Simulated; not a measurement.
Theory: DFT PBE, scalar-relativistic, plane waves, PAW. All cells share a 420 eV cutoff and Γ-centred k meshes spaced at most about 0.3 Å⁻¹ (about 0.25 or finer for metals, 2π included). No spin polarisation.

Each guess is relaxed in cell and atoms at zero pressure, on a coarse mesh first where it starts far from rest and then on a converged one. The steps can't lower the symmetry of the start, but it can rise. Energies are static (0 K, no zero-point motion).

Two unrelaxed guesses for MgBe2Te3:

A.

Space group P6/mmm (No. 191). a = 6.187 Å, b = 6.187 Å, c = 4.239 Å, α = 90.00°, β = 90.00°, γ = 120.00°
| atom | site | symmetry | x | y | z |
| --- | --- | --- | --- | --- | --- |
| Mg | 1b | 6/mmm | 0.0000 | 0.0000 | 0.5000 |
| Be | 2c | -6m2 | 0.3333 | 0.6667 | 0.0000 |
| Te | 3f | mmm | 0.5000 | 0.0000 | 0.0000 |

B.

Space group P4mm (No. 99). a = 3.777 Å, b = 3.777 Å, c = 8.220 Å, α = 90.00°, β = 90.00°, γ = 90.00°
| atom | site | symmetry | x | y | z |
| --- | --- | --- | --- | --- | --- |
| Mg | 1b | 4mm | 0.5000 | 0.5000 | 0.6236 |
| Be | 1b | 4mm | 0.5000 | 0.5000 | 0.2666 |
| Be | 1a | 4mm | 0.0000 | 0.0000 | 0.7339 |
| Te | 2c | 2mm. | 0.5000 | 0.0000 | 0.9983 |
| Te | 1a | 4mm | 0.0000 | 0.0000 | 0.3793 |

Problem. Do they relax into the same structure? If not, which is lower?

Solution. No. B ends lower, by 245 meV/atom. A: P6/mmm at 23.4 Å³/atom → P6/mmm at 30.1 Å³/atom; B: P4mm at 19.5 Å³/atom → P4mm at 26.5 Å³/atom. Counting Te atoms around Be and Mg (those within 1.25 times the shortest such distance or 1.15 times the sum of covalent radii; the shortest distance is added where it is long for a bond; a slash parts the counts of unlike sites), the end of A has Mg 12 from 4.3 Å, Be 3 and the end of B has Mg 4 from 3.3 Å, Be 4/5. End of A. Conventional cell: a = 8.053 Å, c = 3.215 Å. Mg has 2 Mg at 3.22 Å; around Be lie 3 Te at 2.32 Å; Te has 2 Be at 2.32 Å. End of B. Conventional cell: a = 4.724 Å, c = 7.117 Å. Around Mg lie 1 Be at 2.77 Å and 4 Te at 3.34 Å; around Be on its first site lie 4 Te at 2.48 Å and 1 Mg at 2.77 Å; Te on a site of symmetry 2mm is surrounded by 4 Be at 2.48–2.59 Å; 2 more sites not described.

Ends held by symmetry can be saddle points. Neither end is the lowest form computed: that has space group Cm (No. 8) and lies 0.54 eV/atom below the better end. Even the lowest of the cells shown lies +0.10 eV/atom against the elements. Spin–orbit coupling, which can matter for Te, is left out. Some candidate types were left out of the draw beforehand, so a known form may be missing.
